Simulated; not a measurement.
This trial cell of Hf₆F was written down by chemical analogy (P-31m, No. 162). Its size is a guess.

```
Hf F
1.0
     5.45000    0.00000    0.00000
    -2.72500    4.71984    0.00000
     0.00000    0.00000    5.00000
Hf F
6 1
Direct
  0.34000 0.34000 0.75000
  0.66000 0.66000 0.25000
  0.34000 0.00000 0.25000
  0.00000 0.66000 0.75000
  0.00000 0.34000 0.25000
  0.66000 0.00000 0.75000
  0.00000 0.00000 0.00000
```

Method: DFT PBE, scalar-relativistic, plane waves, PAW. Cutoff 420 eV, Gaussian smearing, Γ-centred meshes. Cell and atoms relax first on a coarse mesh, the cell is then made exact in the group found at 0.06 to 0.08 Å, and last on a converged mesh; the steps can't lower the symmetry of their start. No spin polarisation.

A guess keeps its type if space group and coordination stay and the shape of the cell changes little (axis ratios within about 15 %, angles within 6°); the volume may change.

**Question.** Does this structure survive the relaxation?

**Answer.** It keeps its type. The symmetry stays P-31m (No. 162). The volume per atom grows by 10.2 %, from 18.4 to 20.2 Å³. The shortest distance goes from 2.24 Å (Hf–F) to 2.37 Å (Hf–F). The ratio c/a of the conventional cell changes by a factor of 1.00. Counting neighbours within 15 % of an atom's shortest distance, the start has F 6, Hf 1 and the end F 6, Hf 1.

The last run used a 6×6×6 mesh for its 7-atom cell and Gaussian smearing of 0.10 eV. These runs have no spin–orbit coupling, which can matter for Hf. The cell is a metal run without spin; a magnetic state may lie lower. A later test with randomly moved atoms came back to the same energy, though modes that don't fit the test's cell weren't probed.

Of two of the runs behind this (PBE cell relaxation; inputs of 7 atoms), the shorter needed 23 s of wall time and the longer 2.4 min, on one thread of Intel Xeon 6975P-C (Granite Rapids). Launch command: `dft run input.yaml --threads 1 --pin off --max-ram 2560MiB --backend cpu --events-out ev --progress --plain --runs-dir out`. The hosts were shared, so the times are rough. The program was a development build.
